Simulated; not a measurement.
## Order these states of Zn11RuO12 by energy

Zn11RuO12 is taken as a cell of a measured crystal with one cation replaced (not relaxed), 24 atoms in the cell. One Zn of COD entry 2300113 is replaced by Ru, with no charge compensation. Forces or pressure are large, so the cell is far from its computed equilibrium.

```
CELL_PARAMETERS angstrom
6.46840 0.00000 0.00000
-4.85130 8.40270 0.00000
0.00000 0.00000 5.17720
ATOMIC_POSITIONS crystal
Zn 0.16667 0.22222 0.00000
Zn 0.16667 0.55556 0.00000
Zn 0.16667 0.88889 0.00000
Zn 0.66667 0.22222 0.00000
Zn 0.66667 0.55556 0.00000
Zn 0.66667 0.88889 0.00000
Zn 0.33333 0.11111 0.50000
Ru 0.33333 0.44444 0.50000
Zn 0.33333 0.77778 0.50000
Zn 0.83333 0.11111 0.50000
Zn 0.83333 0.44444 0.50000
Zn 0.83333 0.77778 0.50000
O 0.16667 0.22222 0.38210
O 0.16667 0.55556 0.38210
O 0.16667 0.88889 0.38210
O 0.66667 0.22222 0.38210
O 0.66667 0.55556 0.38210
O 0.66667 0.88889 0.38210
O 0.33333 0.11111 0.88210
O 0.33333 0.44444 0.88210
O 0.33333 0.77778 0.88210
O 0.83333 0.11111 0.88210
O 0.83333 0.44444 0.88210
O 0.83333 0.77778 0.88210
```

Numbers behind element symbols give the atom's place in this list.

Level of theory: DFT, PBE+U, PAW, plane waves, scalar-relativistic.

```yaml
Hubbard_term_Dudarev_form: U − J = 2.9 eV on Ru d, on Löwdin-orthonormalised all-electron atomic orbitals
Plane-wave_cutoff: 420 eV
k-point_mesh: 2×1×2 (Γ-centred)
Occupations: Fermi–Dirac smearing, 0.05 eV
```

The total moment includes the space between the atomic spheres.

A static U favours moments and orbital order; the result depends on U and need not be the measured state. With one magnetic atom in the cell its copies can only be parallel; orders in a larger cell may lie lower.

The mesh is coarse, so energy differences (and at times their sign) aren't converged.

States within about 5 meV/atom are too close for this mesh, smearing and search to settle their order. The order of the states may change once the cell relaxes. Only collinear orders within this cell were tried; the true ground state may need a larger cell.

Question: Order these self-consistent states from lowest to highest free energy.
A. non-magnetic (no spin polarisation), no gap on the k-mesh; pressure 10.7 GPa
B. spin-polarised, site moments Ru8 0.80 μB, total 1.50 μB per cell, no gap on the k-mesh; pressure 11.2 GPa; occupation eigenvalues Ru8 up 0.34 0.66 0.96 0.99 0.99, down 0.24 0.25 0.28 0.99 0.99
C. spin-polarised, site moments Ru8 2.37 μB, total 4.50 μB per cell, no gap on the k-mesh; pressure 12.9 GPa; occupation eigenvalues Ru8 up 0.97 0.97 0.98 0.99 0.99, down 0.16 0.24 0.25 0.27 0.63

Answer: B (0.0 meV/atom), C (4.8 meV/atom), A (24.7 meV/atom).

Cost: 3 timed runs behind this (inputs of 24 atoms) took 8.9 s to 2.3 min of wall time each, on 4 threads of Arm Neoverse V2. Launch command: `dft run input.yaml --threads 4 --pin off --max-ram 9216MiB --backend cpu --events-out ev --progress --plain --runs-dir out`. The hosts were shared with other jobs. The program was a development build.
